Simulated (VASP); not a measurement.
Runs of VASP 6.6.1 on GaPH2. The cell holds a slab with vacuum, 4 atoms: a = 3.740 Å, b = 3.740 Å, c = 32.000 Å, α = 90.00°, β = 90.00°, γ = 120.00°. The cell was built by a generator and needn't be a form met in nature.

```tsv
cell	k mesh	smearing	gap on the mesh (eV)	largest force (eV/Å)
P3m1, 96.89 Å³/atom	6 × 6 × 1	gaussian 0.1 eV	2.85	0.89
P3m1, 104.19 Å³/atom	9 × 9 × 1	gaussian 0.02 eV	2.48	0.04
P3m1, 104.17 Å³/atom	9 × 9 × 1	gaussian 0.02 eV	2.48	0.02
biaxial strain +0.070, atoms relaxed	9 × 9 × 1	gaussian 0.02 eV	(a)	0.04
```

Alike in all rows: task single point; level PBE+D3(BJ); potentials or basis VASP PAW PBE potentials, release 64 (Ga_d, P, H); no spin polarisation; cutoff (eV) 520.

**Question.** Estimate the missing entries.

**Answer.** (a) 1.66.

A k mesh can miss the band edges, and the runs leave out spin-orbit coupling on Ga.

Cost: 4 timed runs behind this (PBE+D3(BJ) single point; inputs of 4 atoms) needed 68 s to 3.3 min of wall time each, on one MPI rank of Intel Xeon 6975P-C (Granite Rapids) or Intel Xeon Platinum 8488C (Sapphire Rapids). The hosts were shared with other jobs.
